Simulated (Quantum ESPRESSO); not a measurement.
# CoP (Fm-3m) in Quantum ESPRESSO: reference runs

Aim: a first look at CoP with PBE, on the cell as given and on a disturbed one.

All numbers are computed with Quantum ESPRESSO 7.5; they aren't measurements. Logs are shortened: lines on timing, memory, paths and dates and some standing lists are left out, and cuts for length are marked.

## (1) The structure

It takes space group Fm-3m (No. 225, cubic). The conventional cell has a = 4.622 Å, b = 4.622 Å, c = 4.622 Å, α = 90.00°, β = 90.00°, γ = 90.00°. Co (site symmetry m-3m) is surrounded by 6 P at 2.31 Å. P (site symmetry m-3m) has 6 Co at 2.31 Å as nearest neighbours.

The cell was built by a generator and needn't be a form met in nature.

## (2) Single point, PBE, collinear spin, ferromagnetic start

Contents of pw.in:

```
&CONTROL
  calculation = 'scf'
  prefix = 'pwscf'
  outdir = './tmp'
  pseudo_dir = './pseudo'
  tprnfor = .true.
  tstress = .true.
  disk_io = 'low'
/
&SYSTEM
  ibrav = 0
  nat = 2
  ntyp = 2
  ecutwfc = 55
  ecutrho = 440
  nbnd = 21
  occupations = 'smearing'
  smearing = 'fd'
  degauss = 0.00367493
  nspin = 2
  starting_magnetization(1) = 0.1176
  starting_magnetization(2) = 0
/
&ELECTRONS
  conv_thr = 4d-10
  electron_maxstep = 120
  mixing_beta = 0.3
/
ATOMIC_SPECIES
Co    58.9332 Co_pbe_v1.2.uspp.F.UPF
P     30.9738 P.pbe-n-rrkjus_psl.1.0.0.UPF
CELL_PARAMETERS angstrom
   0.0000000000    2.3107900000    2.3107900000
   2.3107900000    0.0000000000    2.3107900000
   2.3107900000    2.3107900000    0.0000000000
ATOMIC_POSITIONS crystal
Co     0.5000000000    0.5000000000    0.5000000000
P      0.0000000000    0.0000000000    0.0000000000
K_POINTS automatic
10 10 10 0 0 0
```

Contents of pp_density.in:

```
&INPUTPP
  prefix = 'pwscf'
  outdir = './tmp'
  filplot = 'density.dat'
  plot_num = 0
/
&PLOT
  nfile = 1
  filepp(1) = 'density.dat'
  iflag = 3
  output_format = 6
  fileout = 'density.cube'
/
```

Contents of pp_potential.in:

```
&INPUTPP
  prefix = 'pwscf'
  outdir = './tmp'
  filplot = 'potential.dat'
  plot_num = 11
/
&PLOT
  nfile = 1
  filepp(1) = 'potential.dat'
  iflag = 3
  output_format = 6
  fileout = 'potential.cube'
/
```

Contents of pp_spin.in:

```
&INPUTPP
  prefix = 'pwscf'
  outdir = './tmp'
  filplot = 'spin.dat'
  plot_num = 6
/
&PLOT
  nfile = 1
  filepp(1) = 'spin.dat'
  iflag = 3
  output_format = 6
  fileout = 'spin.cube'
/
```

Potentials or basis: SSSP 1.3 efficiency PBE.

The run is started by

```console
OMP_NUM_THREADS=1 pw.x -in pw.in > pw.out
OMP_NUM_THREADS=1 pp.x -in pp_density.in > pp_density.out
OMP_NUM_THREADS=1 pp.x -in pp_potential.in > pp_potential.out
OMP_NUM_THREADS=1 pp.x -in pp_spin.in > pp_spin.out
```

pw.out:

```text
This program is part of the open-source Quantum ESPRESSO suite
     for quantum simulation of materials; please cite
         "P. Giannozzi et al., J. Phys.:Condens. Matter 21 395502 (2009);
         "P. Giannozzi et al., J. Phys.:Condens. Matter 29 465901 (2017);
         "P. Giannozzi et al., J. Chem. Phys. 152 154105 (2020);
     in publications or presentations arising from this work. More details at

     Message from routine setup:
     using ibrav=0 with symmetry is DISCOURAGED, use correct ibrav instead

     G-vector sticks info
     --------------------
     sticks:   dense  smooth     PW     G-vecs:    dense   smooth      PW
     Sum        1159     583    187                25893     9257    1639

     Using Slab Decomposition

     bravais-lattice index     =            0
     lattice parameter (alat)  =       6.1755  a.u.
     unit-cell volume          =     166.5360 (a.u.)^3
     number of atoms/cell      =            2
     number of atomic types    =            2
     number of electrons       =        22.00
     number of Kohn-Sham states=           21
     kinetic-energy cutoff     =      55.0000  Ry
     charge density cutoff     =     440.0000  Ry
     scf convergence threshold =      4.0E-10
     mixing beta               =       0.3000
     number of iterations used =            8  plain     mixing
     Exchange-correlation= PBE
                           (   1   4   3   4   0   0   0)

     celldm(1)=   6.175532  celldm(2)=   0.000000  celldm(3)=   0.000000
     celldm(4)=   0.000000  celldm(5)=   0.000000  celldm(6)=   0.000000

     crystal axes: (cart. coord. in units of alat)
               a(1) = (   0.000000   0.707107   0.707107 )
               a(2) = (   0.707107   0.000000   0.707107 )
               a(3) = (   0.707107   0.707107   0.000000 )

     reciprocal axes: (cart. coord. in units 2 pi/alat)
               b(1) = ( -0.707107  0.707107  0.707107 )
               b(2) = (  0.707107 -0.707107  0.707107 )
               b(3) = (  0.707107  0.707107 -0.707107 )

     PseudoPot. # 1 for Co read from file:
     Co_pbe_v1.2.uspp.F.UPF
     Pseudo is Ultrasoft + core correction, Zval = 17.0
     Generated by new atomic code, or converted to UPF format
     Using radial grid of  863 points,  6 beta functions with:
                l(1) =   0
                l(2) =   0
                l(3) =   1
                l(4) =   1
                l(5) =   2
                l(6) =   2
     Q(r) pseudized with  8 coefficients,  rinner =    1.200   1.200   1.200
                                                       1.200   1.200

     PseudoPot. # 2 for P  read from file:
     P.pbe-n-rrkjus_psl.1.0.0.UPF
     Pseudo is Ultrasoft + core correction, Zval =  5.0
     Generated using "atomic" code by A. Dal Corso  v.5.1
     Using radial grid of 1147 points,  6 beta functions with:
                l(1) =   0
                l(2) =   0
                l(3) =   1
                l(4) =   1
                l(5) =   2
                l(6) =   2
     Q(r) pseudized with 0 coefficients

     atomic species   valence    mass     pseudopotential
     Co               17.00    58.93320     Co( 1.00)
     P                 5.00    30.97380     P ( 1.00)

     Starting magnetic structure
     atomic species   magnetization
     Co              0.118
     P               0.000

     48 Sym. Ops., with inversion, found

   Cartesian axes

     site n.     atom                  positions (alat units)
         1        Co     tau(   1) = (   0.7071068   0.7071068   0.7071068  )
         2        P      tau(   2) = (   0.0000000   0.0000000   0.0000000  )

     number of k points=    47  Fermi-Dirac smearing, width (Ry)=  0.0037
                       cart. coord. in units 2pi/alat
        k(    1) = (   0.0000000   0.0000000   0.0000000), wk =   0.0010000
        k(    2) = (   0.0707107   0.0707107  -0.0707107), wk =   0.0080000
        k(    3) = (   0.1414214   0.1414214  -0.1414214), wk =   0.0080000
        k(    4) = (   0.2121320   0.2121320  -0.2121320), wk =   0.0080000
        k(    5) = (   0.2828427   0.2828427  -0.2828427), wk =   0.0080000
        k(    6) = (  -0.3535534  -0.3535534   0.3535534), wk =   0.0040000
[... 39 lines left out ...]
        k(   46) = (  -0.0707107  -0.3535534   0.6363961), wk =   0.0240000
        k(   47) = (  -0.7071068   0.2828427   0.0000000), wk =   0.0120000

     Dense  grid:    25893 G-vectors     FFT dimensions: (  45,  45,  45)

     Smooth grid:     9257 G-vectors     FFT dimensions: (  30,  30,  30)

     Check: negative core charge=   -0.000018
     Generating pointlists ...
     new r_m :   0.2917 (alat units)  1.8013 (a.u.) for type    1
     new r_m :   0.2917 (alat units)  1.8013 (a.u.) for type    2

     Initial potential from superposition of free atoms

     starting charge      20.9998, renormalised to      22.0000
     Starting wfcs are   17 randomized atomic wfcs +    4 random wfcs

     Self-consistent Calculation

     iteration #  1     ecut=    55.00 Ry     beta= 0.30
     Davidson diagonalization with overlap
     ethr =  1.00E-02,  avg # of iterations =  6.1

     total energy              =    -307.52489661 Ry
     estimated scf accuracy    <      14.33565190 Ry

     total magnetization       =     1.36 Bohr mag/cell
     absolute magnetization    =     1.40 Bohr mag/cell

     iteration #  2     ecut=    55.00 Ry     beta= 0.30
     Davidson diagonalization with overlap
     ethr =  1.00E-02,  avg # of iterations =  3.0

     total energy              =    -311.80991500 Ry
     estimated scf accuracy    <      12.07316991 Ry

     total magnetization       =     0.07 Bohr mag/cell
     absolute magnetization    =     0.11 Bohr mag/cell
[... 151 lines left out ...]
     iteration # 18     ecut=    55.00 Ry     beta= 0.30
     Davidson diagonalization with overlap
     ethr =  3.24E-10,  avg # of iterations =  2.0

     total energy              =    -312.54019494 Ry
     estimated scf accuracy    <       0.00000001 Ry

     total magnetization       =     0.00 Bohr mag/cell
     absolute magnetization    =     0.00 Bohr mag/cell

     iteration # 19     ecut=    55.00 Ry     beta= 0.30
     Davidson diagonalization with overlap
     ethr =  6.09E-11,  avg # of iterations =  1.0

     Magnetic moment per site  (integrated on atomic sphere of radius R)
     atom   1 (R=0.292)  charge= 15.3096  magn= -0.0000
     atom   2 (R=0.292)  charge=  2.7329  magn= -0.0000

     End of self-consistent calculation

 ------ SPIN UP ------------

          k = 0.0000 0.0000 0.0000 (  1139 PWs)   bands (ev):

   -80.3013 -43.6221 -43.6221 -43.6221   0.2308  12.4235  12.4235  12.4235
    12.4961  12.4961  15.9760  15.9760  15.9760  24.1498  24.9151  24.9151
    24.9151  26.8780  29.0768  29.0768  31.0848

          k = 0.0707 0.0707-0.0707 (  1155 PWs)   bands (ev):

   -80.3012 -43.6237 -43.6223 -43.6223   0.4210  12.1492  12.2148  12.2148
    12.5233  12.5233  15.3983  16.3108  16.3108  23.7638  24.9401  24.9401
    25.0210  27.7160  27.7160  28.1623  31.1549

          k = 0.1414 0.1414-0.1414 (  1167 PWs)   bands (ev):

   -80.3009 -43.6279 -43.6230 -43.6230   0.9800  11.1361  11.6706  11.6706
    12.7548  12.7548  14.5335  17.0477  17.0477  22.3134  24.3726  24.3726
    26.7924  26.9318  26.9318  29.2597  32.5677

          k = 0.2121 0.2121-0.2121 (  1152 PWs)   bands (ev):
[... 155 lines left out ...]
          k = 0.0000-0.5657 0.5657 (  1144 PWs)   bands (ev):

   -80.2998 -43.6357 -43.6309 -43.6277   4.1270   8.6162   9.6827  11.4725
    12.7966  13.6211  13.8877  14.4578  14.7822  19.3641  22.6440  28.0811
    28.3535  29.7486  32.1943  35.9712  36.6328

          k =-0.7071 0.0000 0.0000 (  1162 PWs)   bands (ev):

   -80.2998 -43.6374 -43.6285 -43.6285   3.9274   8.3068  11.2674  12.6478
    12.6478  12.9623  13.7115  13.7115  14.5068  17.9093  21.4189  31.4540
    31.4540  31.8906  32.3123  33.1948  33.1948

          k = 0.2828 0.1414 0.0000 (  1150 PWs)   bands (ev):

   -80.3007 -43.6294 -43.6250 -43.6236   1.4472  10.4896  11.4186  11.5969
    12.6551  12.9579  14.9047  15.4689  17.6821  22.3348  22.8705  24.0594
    25.7157  27.6125  29.7347  31.6358  33.6383

          k = 0.3536 0.2121-0.0707 (  1144 PWs)   bands (ev):

   -80.3004 -43.6330 -43.6264 -43.6244   2.2779   9.4144  10.7671  11.1809
    12.9115  13.2736  14.3551  15.5889  18.0580  21.4614  22.4544  23.7528
    25.9839  28.2117  31.8005  32.1146  35.5661

          k =-0.2828-0.4243 0.5657 (  1149 PWs)   bands (ev):

   -80.3001 -43.6361 -43.6272 -43.6252   3.2492   8.0835  10.3671  10.8934
    13.2047  13.4808  14.0119  16.0410  17.5490  21.2945  21.8940  23.9517
    26.4863  29.0900  31.8282  33.4282  35.3938

          k =-0.2121-0.3536 0.4950 (  1142 PWs)   bands (ev):
[... 65 lines left out ...]
          k =-0.0707-0.3536 0.6364 (  1146 PWs)   bands (ev):

   -80.2998 -43.6339 -43.6322 -43.6280   4.2207   8.7382   9.4239  10.5063
    13.4726  13.6361  13.7766  14.4941  14.8291  22.6883  23.2003  24.8295
    25.4938  30.1936  34.4546  34.5229  37.3357

          k =-0.7071 0.2828 0.0000 (  1154 PWs)   bands (ev):

   -80.2998 -43.6343 -43.6316 -43.6287   4.2634   8.9283   9.6774  10.2953
    13.6570  13.7130  13.7929  13.8870  14.5159  21.8575  23.2768  25.6280
    25.6705  31.4258  34.2449  34.6244  35.8968

 ------ SPIN DOWN ----------

          k = 0.0000 0.0000 0.0000 (  1139 PWs)   bands (ev):

   -80.3013 -43.6221 -43.6221 -43.6221   0.2308  12.4235  12.4235  12.4235
    12.4961  12.4961  15.9759  15.9759  15.9759  24.1498  24.9151  24.9151
    24.9151  26.8781  29.0768  29.0768  31.0847

          k = 0.0707 0.0707-0.0707 (  1155 PWs)   bands (ev):

   -80.3012 -43.6237 -43.6223 -43.6223   0.4209  12.1491  12.2148  12.2148
    12.5233  12.5233  15.3982  16.3107  16.3107  23.7638  24.9400  24.9400
    25.0210  27.7159  27.7159  28.1623  31.1548

          k = 0.1414 0.1414-0.1414 (  1167 PWs)   bands (ev):

   -80.3009 -43.6279 -43.6230 -43.6230   0.9799  11.1361  11.6706  11.6706
    12.7548  12.7548  14.5335  17.0477  17.0477  22.3134  24.3725  24.3725
    26.7924  26.9318  26.9318  29.2597  32.5677

          k = 0.2121 0.2121-0.2121 (  1152 PWs)   bands (ev):
[... 155 lines left out ...]
          k = 0.0000-0.5657 0.5657 (  1144 PWs)   bands (ev):

   -80.2998 -43.6357 -43.6310 -43.6277   4.1269   8.6161   9.6827  11.4724
    12.7965  13.6211  13.8877  14.4578  14.7822  19.3641  22.6440  28.0811
    28.3534  29.7486  32.1942  35.9711  36.6327

          k =-0.7071 0.0000 0.0000 (  1162 PWs)   bands (ev):

   -80.2998 -43.6374 -43.6285 -43.6285   3.9273   8.3068  11.2674  12.6478
    12.6478  12.9623  13.7114  13.7114  14.5068  17.9092  21.4189  31.4540
    31.4540  31.8905  32.3123  33.1948  33.1948

          k = 0.2828 0.1414 0.0000 (  1150 PWs)   bands (ev):

   -80.3007 -43.6294 -43.6250 -43.6236   1.4471  10.4895  11.4186  11.5969
    12.6550  12.9579  14.9046  15.4688  17.6821  22.3347  22.8705  24.0594
    25.7157  27.6125  29.7347  31.6358  33.6382

          k = 0.3536 0.2121-0.0707 (  1144 PWs)   bands (ev):

   -80.3004 -43.6330 -43.6265 -43.6244   2.2779   9.4143  10.7671  11.1809
    12.9114  13.2735  14.3550  15.5889  18.0580  21.4614  22.4544  23.7528
    25.9839  28.2117  31.8005  32.1146  35.5661

          k =-0.2828-0.4243 0.5657 (  1149 PWs)   bands (ev):

   -80.3002 -43.6361 -43.6273 -43.6252   3.2491   8.0834  10.3670  10.8934
    13.2046  13.4808  14.0118  16.0410  17.5489  21.2944  21.8940  23.9516
    26.4863  29.0900  31.8282  33.4282  35.3938

          k =-0.2121-0.3536 0.4950 (  1142 PWs)   bands (ev):
[... 65 lines left out ...]
          k =-0.0707-0.3536 0.6364 (  1146 PWs)   bands (ev):

   -80.2999 -43.6339 -43.6322 -43.6280   4.2206   8.7382   9.4239  10.5063
    13.4726  13.6360  13.7766  14.4940  14.8291  22.6882  23.2003  24.8294
    25.4938  30.1935  34.4546  34.5229  37.3351

          k =-0.7071 0.2828 0.0000 (  1154 PWs)   bands (ev):

   -80.2998 -43.6343 -43.6316 -43.6287   4.2634   8.9283   9.6774  10.2952
    13.6570  13.7129  13.7929  13.8869  14.5159  21.8574  23.2768  25.6280
    25.6704  31.4258  34.2449  34.6244  35.8968

     the Fermi energy is    14.4504 ev

!    total energy              =    -312.54019494 Ry
     estimated scf accuracy    <          1.0E-10 Ry
     smearing contrib. (-TS)   =      -0.00109627 Ry
     internal energy E=F+TS    =    -312.53909867 Ry

     The total energy is F=E-TS. E is the sum of the following terms:
     one-electron contribution =    -203.42151075 Ry
     hartree contribution      =     114.09998101 Ry
     xc contribution           =     -37.16415684 Ry
     ewald contribution        =    -186.05341209 Ry

     total magnetization       =    -0.00 Bohr mag/cell
     absolute magnetization    =     0.00 Bohr mag/cell

     convergence has been achieved in  19 iterations

     Forces acting on atoms (cartesian axes, Ry/au):

     atom    1 type  1   force =     0.00000000    0.00000000   -0.00000000
     atom    2 type  2   force =     0.00000000    0.00000000    0.00000000

     Total force =     0.000000     Total SCF correction =     0.000000

     Computing stress (Cartesian axis) and pressure

          total   stress  (Ry/bohr**3)                   (kbar)     P=        0.81
   0.00000548  -0.00000000  -0.00000000            0.81       -0.00       -0.00
  -0.00000000   0.00000548  -0.00000000           -0.00        0.81       -0.00
  -0.00000000  -0.00000000   0.00000548           -0.00       -0.00        0.81

=------------------------------------------------------------------------------=
   JOB DONE.
=------------------------------------------------------------------------------=
```

Run time: 79 s. Hardware: 1 thread of Arm Neoverse V1, shared host; peak memory 0.16 GiB.

What came out:

| Item | Value |
| --- | --- |
| Free energy | -4252.3260 eV |
| Pressure | 0.1 GPa |
| Band gap on the k mesh | none (metal or under the smearing width) |
| Net moment | 0.00 μB per cell |
| Absolute moment | 0.00 μB per cell |
| Valence electrons inside the program's atomic spheres | Co 15.31; P 2.73 |

Caveat: the starting moments collapsed, and a magnetic state may lie lower.

[end of part 1 of 2]
